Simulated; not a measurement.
The calculation used DFT PBE, scalar-relativistic, plane waves, PAW. Cutoff 420 eV, Γ-centred meshes of about 0.25 Å⁻¹ or finer for metals and 0.3 Å⁻¹ for insulators (2π included), Gaussian smearing. No spin polarisation.

All energies are static (0 K, no zero-point motion).

Compare these two cells of CaSn₂O₅, each relaxed at this level.

A.

Space group P-62m (No. 189). a = 5.760 Å, b = 5.760 Å, c = 3.954 Å, α = 90.00°, β = 90.00°, γ = 120.00°
```json
{"atom": "Ca", "site": "1a", "symmetry": "-62m", "x": "0.0000", "y": "0.0000", "z": "0.0000"}
{"atom": "Sn", "site": "2d", "symmetry": "-6..", "x": "0.3333", "y": "0.6667", "z": "0.5000"}
{"atom": "O", "site": "3g", "symmetry": "m2m", "x": "0.7131", "y": "0.0000", "z": "0.5000"}
{"atom": "O", "site": "2c", "symmetry": "-6..", "x": "0.3333", "y": "0.6667", "z": "0.0000"}
```

B.

Space group Pmmn:1 (No. 59). a = 3.710 Å, b = 11.994 Å, c = 5.257 Å, α = 90.00°, β = 90.00°, γ = 90.00°
| atom | site | symmetry | x | y | z |
| --- | --- | --- | --- | --- | --- |
| Ca | 2b | mm2 | 0.0000 | 0.5000 | 0.8313 |
| Sn | 4e | m.. | 0.5000 | 0.6542 | 0.3494 |
| O | 4e | m.. | 0.5000 | 0.6219 | 0.9914 |
| O | 2a | mm2 | 0.5000 | 0.5000 | 0.5174 |
| O | 4e | m.. | 0.0000 | 0.6752 | 0.5250 |

Question: Which form is favoured at zero pressure, and by what margin per atom?

Answer: B is lower, by 72 meV/atom. A has space group P-62m (No. 189), 14.2 Å³/atom and a gap of 0.56 eV on its mesh; B has space group Pmmn (No. 59), 14.6 Å³/atom and a gap of 0.84 eV. Counting O atoms around Ca and Sn (those within 1.25 times the shortest such distance or 1.15 times the sum of covalent radii), A has Ca 6, Sn 5 and B has Ca 8, Sn 5. Both come from trial cells of a structure search, whose lowest cell (Cmcm, 14.8 Å³/atom) lies 117 meV/atom below the lower of the two.

Kohn–Sham gaps at this level usually fall short of measured ones. Cells relaxed within their symmetry can be saddle points. Some candidate types were left out of the draw beforehand, so a known form may be missing.

Timing: 3 of the runs behind this (PBE cell relaxation; inputs of 8 to 16 atoms) needed 81 s to 8 min of wall time each, on one thread of Intel Xeon at 2.7 GHz. Launch command: `dft run input.yaml --threads 1 --pin off --max-ram 2560MiB --backend cpu --events-out ev --progress --plain --runs-dir out`. The hosts were shared, so the times are rough. The program was a development build.
